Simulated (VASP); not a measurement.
Crystal: LuBi.

```
Lu Bi
1.0
     0.00000    3.46236    3.46236
     3.46236    0.00000    3.46236
     3.46236    3.46236    0.00000
Lu Bi
1 1
Direct
  0.00000 0.00000 0.00000
  0.25000 0.25000 0.25000
```

The cell was built by a generator and needn't be a form met in nature.

Base run:

```yaml
Program: VASP 6.6.1
Functional: PBE
Potentials_or_basis: VASP PAW PBE potentials, release 64 (Lu, Bi_d)
Cutoff: 520 eV
k_mesh: 6 × 6 × 6
Occupations: fermi-dirac, width 0.02 eV
Spin: no spin polarisation
```

Its results: band gap on the k mesh 1.49 eV, direct; pressure 0.9 GPa.

The run is repeated on the same cell with these changes: functional from PBE to r2SCAN; occupations from fermi-dirac, width 0.02 eV to gaussian, width 0.01 eV. What comes out?

Band gap on the k mesh 1.82 eV, direct; pressure 0.1 GPa.

Caveats: spin-orbit coupling is left out, which as a rule narrows the gap of such compounds by several tenths of an eV; the PAW data sets were made with another functional, which shifts forces and pressure a little (some runs).

A k mesh can miss the band edges.

Not every run made on this cell is shown here.

Wall time of the runs with 2 atoms in the input: PBE single point, 35 s; r2SCAN single point, 1.8 min. They ran on one MPI rank of Intel Xeon Platinum 8488C (Sapphire Rapids). Launch command: `mpirun -np 1 vasp_std > vasp.out`. Each time covers all that its run computed. The hosts were shared with other jobs.
